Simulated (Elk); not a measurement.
## Eigenvalues along a path: Ru (fcc type)

```
cell (Å)
  0.0000 1.9337 1.9337
  1.9337 0.0000 1.9337
  1.9337 1.9337 0.0000
atom  nuclear charge  fractional position
  1  44.00  0.0000 0.0000 0.0000
```

The cell is a prototype at a set volume, not relaxed; it needn't be the stable phase.

Level of theory: DFT with PBE, scalar-relativistic, in Elk 11.2.3 (with local patches); a Γ-centred 17×17×17 k mesh, Fermi–Dirac smearing of 0.054 eV, R·Kmax = 7.5, lmax = 8, sphere radii Ru 2.39 bohr, no spin polarisation. all-electron APW+lo with Dirac cores.

This run: fcc structure.

Elk's basis wasn't converged run by run.

Path points, in fractions of the reciprocal vectors: Γ (0.000, 0.000, 0.000), X (0.500, 0.000, 0.500), U (0.625, 0.250, 0.625), K (0.375, 0.375, 0.750), L (0.500, 0.500, 0.500), W (0.500, 0.250, 0.750). The distance column jumps between branches of the path. Levels in eV from the Fermi level; bands 5 to 10, counted from the lowest band of the run. The gap is zero.

```
# k(1/Å) point b5 b6 b7 b8 b9 b10
0.000 Γ -7.56 -2.36 -2.36 -2.36 -0.13 -0.13
0.232 - -7.29 -2.56 -2.22 -2.22 -0.34 -0.05
0.464 - -6.53 -3.08 -1.78 -1.78 -0.87 0.15
0.696 - -5.57 -3.74 -1.34 -1.07 -1.07 0.47
0.928 - -5.09 -4.40 -0.93 -0.16 -0.16 0.83
1.160 - -5.34 -4.94 0.64 0.83 0.83 1.18
1.393 - -5.70 -5.28 1.46 1.70 1.70 2.52
1.625 X -5.86 -5.40 1.55 2.06 2.06 3.48
1.816 - -5.72 -5.27 1.06 1.34 1.99 4.65
2.008 - -5.41 -4.85 -0.25 0.80 1.76 6.45
2.199 U -5.00 -4.20 -1.38 0.16 1.36 8.39
3.194 K -5.00 -4.20 -1.38 0.16 1.36 8.39
3.409 - -4.45 -3.50 -2.35 -0.50 0.82 6.91
3.625 - -3.94 -3.10 -3.01 -0.96 0.20 5.06
3.840 - -4.00 -3.34 -2.76 -1.18 -0.46 3.33
4.056 - -4.75 -3.36 -2.26 -1.14 -1.08 1.76
4.271 - -5.74 -3.15 -1.93 -1.61 -0.88 0.59
4.486 - -6.67 -2.80 -2.02 -1.98 -0.55 0.01
4.702 - -7.32 -2.49 -2.28 -2.24 -0.25 -0.12
4.917 Γ -7.56 -2.36 -2.36 -2.36 -0.13 -0.13
5.152 - -7.28 -2.50 -2.25 -2.25 -0.19 -0.19
5.386 - -6.55 -2.74 -2.03 -2.03 -0.25 -0.25
5.621 - -5.75 -2.61 -1.99 -1.99 0.04 0.04
5.855 - -5.48 -2.17 -2.17 -1.52 0.71 0.71
6.090 - -5.56 -2.38 -2.38 0.09 1.33 1.33
6.324 L -5.63 -2.46 -2.46 0.97 1.58 1.58
6.516 - -5.47 -2.61 -2.31 -0.06 1.55 2.78
6.707 - -5.04 -3.03 -1.89 -1.14 1.47 4.35
6.899 - -4.45 -3.57 -2.02 -1.25 1.37 5.98
7.090 - -4.05 -3.85 -2.65 -0.63 1.44 7.64
7.282 - -4.39 -3.37 -3.04 -0.41 1.81 9.18
7.473 W -4.51 -3.18 -3.18 -0.44 2.04 10.01
7.676 - -4.77 -4.13 -1.99 -0.06 2.06 8.32
7.879 - -5.29 -4.83 -0.61 0.67 2.06 6.51
8.082 - -5.71 -5.26 0.90 1.30 2.06 4.72
8.285 X -5.86 -5.40 1.55 2.06 2.06 3.48
```

Cost: the Elk run behind this took 24 s on one thread of AMD EPYC 7R43 (Zen 3). Command: `OMP_NUM_THREADS=1 elk`. The host was shared with other jobs.
